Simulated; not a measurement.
**Mn, bcc: geometry optimisation**

Method: DFT, PBEsol, plane waves (420 eV) with PAW, scalar-relativistic. The PAW files were generated under PBE, with cores re-solved for the functional.

k-point mesh 11×11×11, Fermi-Dirac smearing 0.05 eV, starting moments 3.00, -3.00 μB. Cell and atoms relax.

Starting structure:

```yaml
crystal:
  lattice:
    - [2.8642879297, 0.0, 0.0]
    - [0.0, 2.8642879297, 0.0]
    - [0.0, 0.0, 2.8642879297]
  atoms:
    - { symbol: Mn, position: [0.0, 0.0, 0.0], spin: 3.0 }
    - { symbol: Mn, position: [0.5, 0.5, 0.5], spin: -3.0 }
hamiltonian:
  xc: pbesol
  pseudopotentials:
    kind: paw
    paw:
      Mn: "pseudopotentials/Mn.paw"
basis:
  ecutwfc: 420
  fft_grid_basis: typed
kpoints:
  mp_grid: { grid: [11, 11, 11], shift: [0, 0, 0] }
magnetization:
  spin_polarized: true
scf:
  occupations: { method: fermi_dirac, width: 0.05 }
relax:
  max_steps: 60
  f_tol: 0.01
  cell: {}
```

Task: What cell does the relaxation end in?

Result: Im-3m with a = 2.749 Å; 10.39 Å³ per atom against 11.75 at the start (-11.6 %).

Task: How much energy does the relaxation gain?

Result: 157.3 meV per atom.

Task: Which magnetic state does it end in?

Result: non-magnetic.

Run time: the PBEsol relaxation behind this (2 atoms in its input) took 10 s on 2 threads (processor not recorded). The program was a development build.
